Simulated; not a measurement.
# RbCl: modes and screening against the lattice constant

These are results of an electronic-structure code, DFT LDA, scalar-relativistic, plane waves, PAW, not measurements. Cutoff 420 eV, 6×6×6 k-points (Γ-centred), fixed occupations. No spin polarisation. Phonons by linear response, acoustic sum rule imposed.

The cell is fixed (symmetry leaves no force on the atoms) and stands under 2.1 GPa:
```cif
data_structure
_symmetry_space_group_name_H-M 'F-43m'
_symmetry_Int_Tables_number 216
_cell_length_a 6.8328
_cell_length_b 6.8328
_cell_length_c 6.8328
_cell_angle_alpha 90.000
_cell_angle_beta 90.000
_cell_angle_gamma 90.000
_cell_volume 319.00
loop_
_atom_site_label
_atom_site_type_symbol
_atom_site_symmetry_multiplicity
_atom_site_Wyckoff_symbol
_atom_site_fract_x
_atom_site_fract_y
_atom_site_fract_z
_atom_site_occupancy
Rb1 Rb 4 a 0.00000 0.00000 0.00000 1
Cl1 Cl 4 d 0.25000 0.25000 0.75000 1
```

The cell is the ideal cubic zincblende prototype; this isn't the usual structure of the compound.

Q: How do the optical zone-centre modes (counted from the lowest optical one, degenerate ones once; i marks imaginary ones; without the LO field) and the screening change over a = 6.716, 6.833, 7.180, 7.278 and 7.351 Å?

A:
| a (Å) | 6.716 | 6.833 | 7.180 | 7.278 | 7.351 |
| --- | --- | --- | --- | --- | --- |
| pressure (GPa) | 3.5 | 2.1 | -0.4 | -0.8 | -1.0 |
| gap on the mesh (eV) | 4.51 | 4.46 | 4.30 | 4.25 | 4.22 |
| ε∞ | 2.22 | 2.16 | 2.02 | 1.98 | 1.96 |
| ε0 | 3.0 | 3.0 | 3.4 | 3.5 | 3.7 |
| mode 1 (cm⁻¹) | 195 | 178 | 134 | 123 | 115 |

Cost: 5 runs of about 12 core-minutes in all, on Intel Xeon Processor @ 2.50GHz (Skylake/Cascade Lake), Arm Neoverse N1 (shared hosts).